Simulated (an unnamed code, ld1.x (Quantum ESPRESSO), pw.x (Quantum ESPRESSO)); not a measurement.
Equation-of-state test of one ultrasoft potential (hafnium (Hf))

ld1.x (Quantum ESPRESSO) 7.5 input, shortened:

```
&input
   title='Hf', zed=72., rel=1, dft='PBE', iswitch=3,
   config='[Xe] 4f14 5d2 6s2 6p0'
 /
 &inputp
   pseudotype=3, tm=.true., lloc=-1, rcloc=3.05,
   nlcc=.true., new_core_ps=.true., rcore=1.45,
   which_augfun='PSQ', rmatch_augfun_nc=.true.
 /
6
6S  1  0   2.00   0.00  2.35  2.75  0.0
6S  1  0   0.00   2.25  2.35  2.75  0.0
6P  2  1   0.00   0.00  2.60  3.30  0.0
6P  2  1   0.00   1.40  2.60  3.30  0.0
5D  3  2   2.00   0.00  2.50  3.05  0.0
5D  3  2   0.00   2.45  2.50  3.05  0.0
 &test
   configts(1)='5d2 6s2 6p0'
 /
```

Atomic tests: cutoffs needed: 10 Ry and 12 Ry (the cutoffs (Ry, on a coarse ladder) from which the occupation-weighted sum of valence levels, in a spherical-Bessel basis at the reference potential, stays within 10 and 1 mRy of its value at 400 Ry); ghost test: no extra level below or beside the all-electron valence levels (s, p, d, f tested) (spherical-Bessel basis up to 400 Ry, 20 bohr box); largest excitation error: -343 meV (all-electron minus pseudo) for 5d1 6s0 6p0, out of 7 test configurations.

Crystal test: fcc Hf in pw.x 7.5, no spin, 13³ k-points, Fermi–Dirac smearing 0.01 Ry, cutoffs 40/320 Ry. The reference is all-electron LAPW (unnamed code) with the same functional, mesh and smearing; V0 and B0 come from Birch–Murnaghan fits to the pressures at five volumes. Errors are pseudo minus all-electron; Δ is the rms difference of the E(V) curves that follow from these fits, minima aligned, over ±6 % about the mean V0. Mesh and smearing are coarse, so the numbers serve the comparison and aren't converged zero-temperature values; the lattice is a test structure that the element need not adopt.

All-electron: a0 = 4.490 Å (V0 = 22.63 Å³/atom), B0 = 101.6 GPa.

Problem. How far does the potential miss the all-electron equation of state?

Solution. mean pressure error (GPa): +5.20; a0 (Å): 4.562; a0 error (%): +1.59; B0 error (%): +0.4; Δ (meV/atom): 24.5. The largest radius (3.30 bohr) exceeds half the bond length (3.00 bohr), so the spheres overlap, which is one possible source of error among others. This is a poor potential for the solid.

```tsv
V (Å³/atom)	P all-electron (GPa)	P pseudo (GPa)
21.547	5.40	11.46
22.114	2.43	8.04
22.681	-0.23	4.95
23.248	-2.62	2.16
23.815	-4.76	-0.36
```

Problem. At the middle volume, how do free energy and pressure move when the wave cutoff is lowered (ecutrho held at 320 Ry)?

Solution.

```
cutoff (Ry)  shift of F (meV/atom)  shift of P (GPa)
         18                   +7.8             -0.21
         24                   +2.2             +0.02
         32                   +0.3             +0.01
```

Input at the middle volume:

```
&control
  calculation='scf', prefix='x', pseudo_dir='./', outdir='./tmp', tstress=.true., disk_io='low'
/
&system
  ibrav=0, nat=1, ntyp=1, ecutwfc=40, ecutrho=320, nbnd=9,
  occupations='smearing', smearing='fd', degauss=0.01
/
&electrons
  conv_thr=1e-09, mixing_beta=0.4, electron_maxstep=70
/
ATOMIC_SPECIES
Hf 1.0 Hf.UPF
CELL_PARAMETERS angstrom
  0.00000000 2.24669474 2.24669474
  2.24669474 0.00000000 2.24669474
  2.24669474 2.24669474 0.00000000
ATOMIC_POSITIONS crystal
Hf 0.0000 0.0000 0.0000
K_POINTS automatic
13 13 13 0 0 0
```

```bash
pw.x < Hf.scf.in > Hf.scf.out
```

Lines of the output:

```
Message from routine setup:
     using ibrav=0 with symmetry is DISCOURAGED, use correct ibrav instead
     lattice parameter (alat)  =       6.0042  a.u.
     unit-cell volume          =     153.0590 (a.u.)^3
     number of electrons       =         4.00
     number of Kohn-Sham states=            9
     kinetic-energy cutoff     =      40.0000  Ry
     charge density cutoff     =     320.0000  Ry
     scf convergence threshold =      1.0E-09
     Exchange-correlation= PBE
     number of k points=    84  Fermi-Dirac smearing, width (Ry)=  0.0100
     iteration #  1     ecut=    40.00 Ry     beta= 0.40
     total energy              =     -37.65929560 Ry
     estimated scf accuracy    <       0.00935792 Ry
     iteration #  2     ecut=    40.00 Ry     beta= 0.40
     total energy              =     -37.65869974 Ry
     estimated scf accuracy    <       0.00256036 Ry
     iteration #  3     ecut=    40.00 Ry     beta= 0.40
     total energy              =     -37.65892491 Ry
     estimated scf accuracy    <       0.00003018 Ry
     iteration #  4     ecut=    40.00 Ry     beta= 0.40
     total energy              =     -37.65893498 Ry
     estimated scf accuracy    <       0.00000234 Ry
     iteration #  5     ecut=    40.00 Ry     beta= 0.40
     total energy              =     -37.65893542 Ry
     estimated scf accuracy    <       0.00000058 Ry
     iteration #  6     ecut=    40.00 Ry     beta= 0.40
     total energy              =     -37.65893543 Ry
     estimated scf accuracy    <       0.00000004 Ry
     iteration #  7     ecut=    40.00 Ry     beta= 0.40
     total energy              =     -37.65893544 Ry
     estimated scf accuracy    <          1.6E-09 Ry
     iteration #  8     ecut=    40.00 Ry     beta= 0.40
     the Fermi energy is     8.6699 ev
!    total energy              =     -37.65893544 Ry
     estimated scf accuracy    <          2.4E-11 Ry
     smearing contrib. (-TS)   =      -0.00666600 Ry
     The total energy is F=E-TS. E is the sum of the following terms:
     one-electron contribution =       5.65758069 Ry
     hartree contribution      =       0.01687040 Ry
     xc contribution           =     -34.68752453 Ry
     ewald contribution        =      -8.63919599 Ry
     convergence has been achieved in   8 iterations
          total   stress  (Ry/bohr**3)                   (kbar)     P=       49.51
```

The run at the middle volume (84 k-points, 8 iterations) took about 5.9 s on one core of a shared host (Neoverse-V2, 32 threads, 247 GiB, load 17).
